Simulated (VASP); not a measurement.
# MgI₂, relaxation of the cell: which settings are enough?

MgI₂, P-3m1 (no. 164), 3 atoms in the cell. OptB86b-vdW; PAW potentials I, Mg (PBE set). VASP 6.6.1. The cell is changed on purpose: volume scaled by 1.02.

Wanted: cell volume within 0.2 %; lattice lengths within 0.1 %; shortest distances from each atom, periodic images included within 0.005 Å.

What the run is for: cell.

Caution: several EDIFFG values stop at the same step here, so the series hardly tests them.

The series start from Plane-wave cutoff (eV): 300; k-point mesh: 5 × 5 × 3; Relaxation passes: 2; Ionic threshold (EDIFFG): -0.005; Electronic threshold (eV): 1e-6; Precision mode (PREC): Accurate; Relaxation algorithm: IBRION=2 POTIM=0.5. Each series keeps the choices made before it, and each single choice may use up half of a tolerance. Times cover all steps of a run.

## Plane-wave cutoff (eV)

| Plane-wave cutoff (eV) | Cell volume (Å³) | Lattice lengths, largest deviation against the largest value | Shortest distances from each atom, periodic images included, largest deviation (Å) |
|---|---|---|---|
| 200 | 101.8 | 0.38 % | 0.0027 |
| 230 | 102.3 | 0.12 % | 0.0006 |
| 260 | 102.4 | 0.046 % | 0.0001 |
| 300 | 102.4 | 0.073 % | 0.0004 |
| 350 | 102.4 | 0.068 % | 0.0006 |
| 420 | 102.5 | 0.012 % | 0.0001 |
| 520 | 102.5 | 0.0053 % | 0.0000 |
| 650 (reference) | 102.5 | 0 % | 0.0000 |

Chosen: 420, the loosest value from which every tighter one stays within half of the tolerance.

## k-point mesh

| k-point mesh | Cell volume (Å³) | Lattice lengths, largest deviation against the largest value | Shortest distances from each atom, periodic images included, largest deviation (Å) | Time (s) |
|---|---|---|---|---|
| 3 × 3 × 2 | 104.1 | 1.6 % | 0.0280 | 323 |
| 4 × 4 × 2 | 102.7 | 0.42 % | 0.0076 | 274 |
| 5 × 5 × 3 | 102.5 | 0.06 % | 0.0018 | 363 |
| 6 × 6 × 4 | 102.3 | 0.018 % | 0.0004 | 353 |
| 8 × 8 × 4 (reference) | 102.3 | 0 % | 0.0000 | 390 |

Chosen: 6 × 6 × 4.

## Relaxation passes

| Relaxation passes | Cell volume (Å³) | Lattice lengths, largest deviation against the largest value | Shortest distances from each atom, periodic images included, largest deviation (Å) | Time (s) |
|---|---|---|---|---|
| 1 | 102.3 | 0 % | 0.0000 | 323 |
| 2 | 102.3 | 0 % | 0.0000 | 353 |
| 3 (reference) | 102.3 | 0 % | 0.0000 | 393 |

Chosen: 1.

## Ionic threshold (EDIFFG)

| Ionic threshold (EDIFFG) | Cell volume (Å³) | Lattice lengths, largest deviation against the largest value | Shortest distances from each atom, periodic images included, largest deviation (Å) | Time (s) |
|---|---|---|---|---|
| -0.05 | 101.2 | 0.52 % | 0.0107 | 149 |
| -0.02 | 101.8 | 0.63 % | 0.0012 | 195 |
| -0.01 | 102.3 | 0 % | 0.0000 | 322 |
| -0.005 | 102.3 | 0 % | 0.0000 | 323 |
| -0.002 (reference) | 102.3 | 0 % | 0.0000 | 309 |

Chosen: -0.01.

The chosen run and the next tighter one took the same steps, so the threshold itself isn't tested here.

## Electronic threshold (eV)

| Electronic threshold (eV) | Cell volume (Å³) | Lattice lengths, largest deviation against the largest value | Shortest distances from each atom, periodic images included, largest deviation (Å) | Time (s) |
|---|---|---|---|---|
| 0.0001 | 102.4 | 0.056 % | 0.0007 | 437 |
| 1e-5 | 102.6 | 0.17 % | 0.0028 | 318 |
| 1e-6 | 102.3 | 0.052 % | 0.0015 | 322 |
| 1e-7 (reference) | 102.3 | 0 % | 0.0000 | 298 |

Chosen: 1e-7; the next looser run is off by more than half of the tolerance, so convergence isn't shown beyond this value.

## Precision mode (PREC)

| Precision mode (PREC) | Cell volume (Å³) | Lattice lengths, largest deviation against the largest value | Shortest distances from each atom, periodic images included, largest deviation (Å) | Time (s) |
|---|---|---|---|---|
| Normal | 102.3 | 0.0064 % | 0.0000 | 172 |
| Accurate (reference) | 102.3 | 0 % | 0.0000 | 298 |

Chosen: Normal.

## Relaxation algorithm

| Relaxation algorithm | Cell volume (Å³) | Lattice lengths, largest deviation against the largest value | Shortest distances from each atom, periodic images included, largest deviation (Å) | Time (s) |
|---|---|---|---|---|
| IBRION=2 POTIM=0.5 | 102.3 | 0 % | 0.0000 | 172 |
| IBRION=2 POTIM=0.2 | 102.3 | 0.029 % | 0.0006 | 183 |
| IBRION=1 POTIM=0.5 | 102.2 | 0.097 % | 0.0013 | 155 |
| IBRION=1 POTIM=0.2 | 102.3 | 0.044 % | 0.0018 | 221 |

Chosen: IBRION=2 POTIM=0.5; no other choice that stays within half of the tolerance saves 30 % of the time.

## All choices together

| Input | Cell volume (Å³) | Lattice lengths, largest deviation against the largest value | Shortest distances from each atom, periodic images included, largest deviation (Å) | Time (s) |
|---|---|---|---|---|
| the program's defaults (naive) | 101.8 | 1.5 % | 0.0092 | 31 |
| chosen settings | 102.3 | 0.063 % | 0.0017 | 172 |
| reference settings throughout | 102.3 | 0 % | 0.0000 | 1072 |

The chosen settings stay within the tolerance of the reference run, but the reference itself isn't shown to be converged in: Electronic threshold (eV).

Values of the reference run: Lattice lengths: 4.153, 4.153, 6.85 Å.

## The input

INCAR.step1:
```
SYSTEM = MgI2
GGA = MK
LUSE_VDW = .True.
AGGAC = 0.0
PARAM1 = 0.1234
PARAM2 = 1.0
ISMEAR = 0
SIGMA = 0.03
LWAVE = .False.
LCHARG = .False.
NSW = 80
PREC = Normal
LASPH = .True.
LREAL = .False.
ALGO = Normal
EDIFF = 1E-7
NELM = 120
GGA_COMPAT = .False.
IBRION = 2
ISIF = 3
EDIFFG = -0.01
NELMIN = 4
ENCUT = 420
EFERMI = MIDGAP
POTIM = 0.5
```

INCAR.step2, as INCAR.step1 but for:
```
- NSW = 80
- IBRION = 2
- ISIF = 3
- EDIFFG = -0.01
- NELMIN = 4
- POTIM = 0.5
+ ISIF = 2
```

KPOINTS:
```
Automatic mesh
0
Gamma
  6 6 4
  0 0 0
```

POSCAR.step1:
```
MgI2
1.0
    4.1674180176      0.0000000000      0.0000000000
   -2.0837090088      3.6090898714      0.0000000000
    0.0000000000      0.0000000000      6.9255642418
I Mg
2 1
Direct
    0.6666666667      0.3333333333      0.7500000000
    0.3333333333      0.6666666667      0.2500000000
    0.0000000000      0.0000000000      0.0000000000
```

Commands (each step's output is kept before the next begins):
```
cat potpaw_PBE.64/I/POTCAR potpaw_PBE.64/Mg/POTCAR > POTCAR
cp INCAR.step1 INCAR
cp POSCAR.step1 POSCAR
mpirun -np 1 vasp_std > vasp.out
cp CONTCAR POSCAR
cp INCAR.step2 INCAR
mpirun -np 1 vasp_std > vasp.out
```

The chosen input took VASP 6.6.1 172 s on 1 core (AMD EPYC 9R45 (Zen 5)), a shared host.

## An input that fails: cutoff far too low, on coarse grids (PREC = Low)

It runs to its end, but against the unchanged starting input it is off by 4.9 % in the cell volume, 2.8 % in the lattice lengths, 0.0586 Å in the shortest distances from each atom, periodic images included.

Changes against the starting input:
```
(all steps)
- PREC = Accurate
- NELM = 120
- ENCUT = 300
+ PREC = Low
+ NELM = 90
+ ENCUT = 140
```
